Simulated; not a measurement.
## Band structure of YSb

```xyz
2
Lattice="0.0000 3.4755 3.4755 3.4755 0.0000 3.4755 3.4755 3.4755 0.0000" Properties=species:S:1:pos:R:3 pbc="T T T"
Y     0.0000    0.0000    0.0000
Sb    1.7377    1.7377    1.7377
```

Atoms are numbered in the order listed.

The structure comes from a relaxation in the same program, started in the zincblende type, and has space group F-43m. Whether it is a known phase or the ground state wasn't checked.

No spin–orbit coupling, which matters for the heavy atoms here.

Method: DFT, r2SCAN, all-electron LAPW, scalar-relativistic.

The runs use a Γ-centred 10×10×10 k mesh, Fermi–Dirac smearing of 0.03 eV, basis error target 0.5 meV/atom, no spin polarisation.

Points in fractions of the reciprocal vectors of this cell: Γ (0, 0, 0), X (-0.5, -0.5, 0), U (-0.375, -0.375, 0.25), K (-0.375, 0, 0.375), L (0, 0, 0.5), W (-0.5, -0.25, 0.25). The path joins them by straight lines in the order Γ–X–U–K–Γ–L–W–X; legs that retrace an earlier one aren't tabulated. Energies are in eV from the top of the valence band.

Task: Is there a gap, and where are the band edges?

Result: 1.76 eV, direct at X (-0.5, -0.5, 0).

Task: List the levels between -8 and 3.5 eV at the symmetry points.

Result: 
Γ: -0.50 (×3), 3.17 (×2), 3.37
X: -7.40, -1.80, 0.00 (×2), 1.76, 3.11
U: -7.42, -1.44, -0.66, -0.06, 1.95, 3.27, 3.32
K: -7.42, -1.44, -0.66, -0.06, 1.95, 3.27, 3.32
L: -7.59, -1.66, -0.27 (×2), 3.19, 3.42 (×2)
W: -7.40, -1.08, -1.06, -0.08, 1.84, 3.03

Kohn–Sham gaps of semilocal functionals usually fall short of measured ones.

Timing: the run behind this (2 atoms in its input) needed 19 s of wall time on one thread (processor not recorded). The program was a development build.
